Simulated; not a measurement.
Ribbons are cut from the relaxed SnSe monolayer (P3m1, bond 2.74 Å, gap on the mesh 2.26 eV); N counts dimer lines (armchair) or zigzag chains, and the edge energy is per length, the mean of both edges over the sheet.

All numbers below come from DFT PBE, scalar-relativistic, plane waves, PAW.

Plane waves to 420 eV, a k mesh through Γ of 1×1×14 on the computed 10-atom cell and Gaussian smearing (0.05 eV); collinear spin from starting moments 0 0 0 0 -1 1 0 0 0 0 μB.

Start (zigzag, N = 5, edge spins started opposed):

```
Sn Se
1.0
    23.70000    0.00000    0.00000
     0.00000   10.90000    0.00000
     0.00000    0.00000    3.91426
Sn Se
5 5
Direct
  0.23778 0.42866 0.50000
  0.38081 0.42866 0.00000
  0.52384 0.42866 0.50000
  0.66687 0.42866 0.00000
  0.80990 0.42866 0.50000
  0.19010 0.57134 0.00000
  0.33313 0.57134 0.50000
  0.47616 0.57134 0.00000
  0.61919 0.57134 0.50000
  0.76222 0.57134 0.00000
```

Problem. Give the relaxed structure and its energy.

Solution. The free energy falls by 29 meV/atom.

```
edge energy (eV/Å)                                    : 0.183
period (Å)                                            : 3.891
gap on the mesh (eV)                                  : 0
highest filled level or Fermi level under vacuum (eV) : 4.72
size of the moment (μB per cell)                      : 0.00
```

Relaxed structure:
```yaml
crystal:
  lattice:
    - [23.70000, 0.00000, 0.00000]
    - [0.00000, 10.90000, 0.00000]
    - [0.00000, 0.00000, 3.89055]
  atoms:
    - { symbol: Sn, position: [0.23030, 0.44858, 0.50000] }
    - { symbol: Sn, position: [0.38035, 0.41347, 0.00000] }
    - { symbol: Sn, position: [0.52780, 0.41407, 0.50000] }
    - { symbol: Sn, position: [0.67579, 0.43770, 0.00000] }
    - { symbol: Sn, position: [0.79485, 0.43369, 0.50000] }
    - { symbol: Se, position: [0.18330, 0.57140, 0.00000] }
    - { symbol: Se, position: [0.33759, 0.56084, 0.50000] }
    - { symbol: Se, position: [0.47926, 0.55325, 0.00000] }
    - { symbol: Se, position: [0.62092, 0.57024, 0.50000] }
    - { symbol: Se, position: [0.76985, 0.59676, 0.00000] }
```

The run took 12 min on 4 threads of Intel(R) Xeon(R) Platinum 8488C (Sapphire Rapids), on a shared host, peak memory 2.8 GiB.